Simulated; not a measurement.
The calculation used an electronic-structure code, DFT PBE, scalar-relativistic, plane waves, PAW. All cells share a 420 eV cutoff and Γ-centred k meshes spaced about 0.3 Å⁻¹ or finer (0.25 for metals, 2π included). No spin polarisation.

Relaxed forms of BeH₂:

Cell 1.

```
CELL_PARAMETERS angstrom
1.16177 0.67075 5.08551
-1.16177 0.67075 5.08551
0.00000 -1.34150 5.08551
ATOMIC_POSITIONS crystal
Be 0.50000 0.50000 0.50000
H 0.89045 0.89045 0.89045
H 0.10955 0.10955 0.10955
```

Cell 2.

```
CELL_PARAMETERS angstrom
3.84058 0.00000 0.00000
0.00000 3.84058 0.00000
0.00000 0.00000 2.30116
ATOMIC_POSITIONS crystal
Be 0.00000 0.00000 0.00000
Be 0.50000 0.50000 0.50000
H 0.30409 0.30409 0.00000
H 0.19591 0.80409 0.50000
H 0.69591 0.69591 0.00000
H 0.80409 0.19591 0.50000
```

Cell 3.

```
CELL_PARAMETERS angstrom
4.87637 0.00000 0.00000
0.00000 4.87637 0.00000
0.00000 0.00000 3.91604
ATOMIC_POSITIONS crystal
Be 0.50000 0.50000 0.25000
Be 0.50000 0.50000 0.75000
H 0.65788 0.65788 0.00000
H 0.34212 0.34212 0.00000
H 0.34212 0.65788 0.50000
H 0.65788 0.34212 0.50000
```

Their energies and Kohn–Sham gaps, in order of energy:

```json
{"row": "a", "ΔE (meV/atom)": "0", "gap on mesh (eV)": "5.11"}
{"row": "b", "ΔE (meV/atom)": "68", "gap on mesh (eV)": "4.61"}
{"row": "c", "ΔE (meV/atom)": "120", "gap on mesh (eV)": "3.42"}
```

Task: Which row belongs to which cell?

Result: Row a is cell 3, row b is cell 1, row c is cell 2. Counting H atoms around Be (those within 1.25 times the shortest such distance or 1.15 times the sum of covalent radii, 1.27 where that leaves under three): cell 1 (R-3m, 7.9 Å³/atom) has Be 6; cell 2 (rutile type, P4_2/mnm, 5.7 Å³/atom) has Be 6; cell 3 (P4_2/mcm, 15.5 Å³/atom) has Be 4.

Gaps are read on each cell's k mesh and can be smaller between its points; Kohn–Sham gaps at this level usually fall short of measured ones. Weakly bound directions are ill-defined at this level, which has no dispersion term (R-3m, P4_2/mcm), and this can change margins and order among such cells. With hydrogen, zero-point motion can shift such differences by 10 meV/atom or more. Cell 3 has imaginary phonons (to 40i cm⁻¹), so it is a saddle point at this level. A kick in its own cell came back all the same. With atoms moved at random, cell 1 came back. Cell 2 had no clear such test and can be a saddle point.

Wall time of the runs, where recorded: PBE cell relaxation (3 runs, 3 to 6 atoms), 3 to 3.5 s each on one thread; PBE phonon run, 38 s on 3 threads. They ran on Intel Xeon 6975P-C (Granite Rapids). Launch command of the longest: `dft run input.yaml --threads 3 --pin off --max-ram 7680MiB --backend cpu --events-out ev --progress --plain --runs-dir out`. The times give a sense of scale, and aren't a controlled comparison. The hosts were shared, and the program was a development build.
